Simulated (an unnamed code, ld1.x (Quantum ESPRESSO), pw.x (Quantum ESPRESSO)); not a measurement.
From atom to crystal: RRKJ potential for scandium

scandium, norm-conserving RRKJ (Kleinman–Bylander form), made with ld1.x (Quantum ESPRESSO) 7.5 (PBE, scalar-relativistic). Core [Ar], reference 3d1 4s1 4p0 (charge +1). Waves: 4p (bound, empty): rc 3.60 bohr; 3d (bound): rc 1.70 bohr; 4s (bound): rc 3.10 bohr. Local part: the s channel. Core correction: Bessel-smoothed model core, default radius (core density twice the valence density).

Atomic tests: cutoffs needed: 50 Ry and 55 Ry (the cutoffs (Ry, on a coarse ladder) from which the occupation-weighted sum of valence levels, in a spherical-Bessel basis at the reference potential, stays within 10 and 1 mRy of its value at 400 Ry); ghost test: no extra level below or beside the all-electron valence levels (p, d, s, f tested) (spherical-Bessel basis up to 400 Ry, 20 bohr box); largest excitation error: -473 meV (all-electron minus pseudo) for 3d0 4s2 4p1, out of 7 test configurations.

Crystal test: bcc Sc in pw.x 7.5, no spin, 13³ k-points, Fermi–Dirac smearing 0.01 Ry, cutoffs 70/280 Ry. The reference is all-electron LAPW (unnamed code) with the same functional, mesh and smearing; V0 and B0 come from Birch–Murnaghan fits to the pressures at five volumes. Errors are pseudo minus all-electron; Δ is the rms difference of the E(V) curves that follow from these fits, minima aligned, over ±6 % about the mean V0. Mesh and smearing are coarse, so the numbers serve the comparison and aren't converged zero-temperature values; the lattice is a test structure that the element need not adopt.

```
V (Å³/atom)  P all-electron (GPa)  P pseudo (GPa)
     23.762                  2.92            4.95
     24.388                  1.38            3.20
     25.013                  0.01            1.63
     25.638                 -1.23            0.23
     26.264                 -2.35           -1.03
```

All-electron: a0 = 3.685 Å (V0 = 25.02 Å³/atom), B0 = 52.2 GPa.

Pseudopotential: mean pressure error (GPa): +1.65; a0 (Å): 3.720; a0 error (%): +0.97; B0 error (%): +2.6; Δ (meV/atom): 8.5. The largest radius (3.60 bohr) exceeds half the bond length (3.01 bohr), so the spheres overlap, which is one possible source of error among others. This is a poor potential for the solid.

Question: At the middle volume, how do free energy and pressure move when the wave cutoff is lowered (ecutrho kept at four times it)?

Answer:

```
cutoff (Ry)  shift of F (meV/atom)  shift of P (GPa)
         32                +1630.4            -26.22
         42                 +297.3            -10.28
         56                   +5.4             -0.50
```

The run at the middle volume (84 k-points, 11 iterations) took about 15 s on one core of a shared host (Neoverse-V2, 192 threads, 742 GiB, load 24).
